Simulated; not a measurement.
**Computed Hubbard U of GdPd under several protocols (linear response)**

```
CELL_PARAMETERS angstrom
1.86180 -5.29602 0.00000
1.86180 5.29602 0.00000
0.00000 0.00000 4.54504
ATOMIC_POSITIONS crystal
Gd 0.86128 0.13872 0.25000
Gd 0.13872 0.86128 0.75000
Pd 0.58576 0.41424 0.25000
Pd 0.41424 0.58576 0.75000
```

Plane waves and PAW, scalar-relativistic (no spin–orbit coupling), 8×8×6 k-mesh, space group Cmcm; spin: collinear, parallel start. U acts on the Gd 4f shell and is computed by perturbation theory on the q mesh given, once.

Question: What U results, and how much does the protocol matter?

Answer: 
```csv
functional,mode,start,q mesh,projectors,cutoff (eV),U (eV),occupation in the last response cycle,gap with U,largest moment with U (μB)
PBE,one shot,U = 0,2×2×2,all electron orthogonalised atomic,420,Gd 4f: 5.09,7.11,zero (metallic on this mesh),7.11
PBE,one shot,U = 0,1×1×1,all electron orthogonalised atomic,420,Gd 4f: 4.69,7.11,zero (metallic on this mesh),7.10
```

U is the difference of the inverse responses of the shell's occupation to a shift of its level, χ0⁻¹ − χ⁻¹. For the run that gives 4.69 eV: 1/(-0.166) − 1/(-0.09331) = -6.02 + 10.72 = 4.70 eV (rounding, and the run's inverting the responses of all sites together, shift the last digit). χ0 is the response at fixed potentials; the self-consistent χ is smaller in size, because the electrons' repulsion opposes the change. With all else alike, changing the q mesh from 2×2×2 to 1×1×1 moves U by -0.40 eV. Of 5 runs of this kind 3 are left out: 3 didn't converge.

Caveats: U still moves with the q mesh, and no finer one shows it settled; filled bands differ between k-points; near a full or half-full shell U depends strongly on the state from which it is measured; only parallel moments were run, and the real order may differ; the cell was built on a prototype listed for this compound, which may not be its ambient form.

Timing: one of the runs behind this (4 atoms in its input), needed 88 s on 4 threads of Intel Xeon 6975P-C (Granite Rapids), with a peak memory of 1.7 GiB. The command was `dft run input.yaml --threads 4 --pin off --max-ram 8192MiB --backend cpu --events-out ev --progress --plain --runs-dir out`. The host was shared, so the time is rough. The program was a development build.
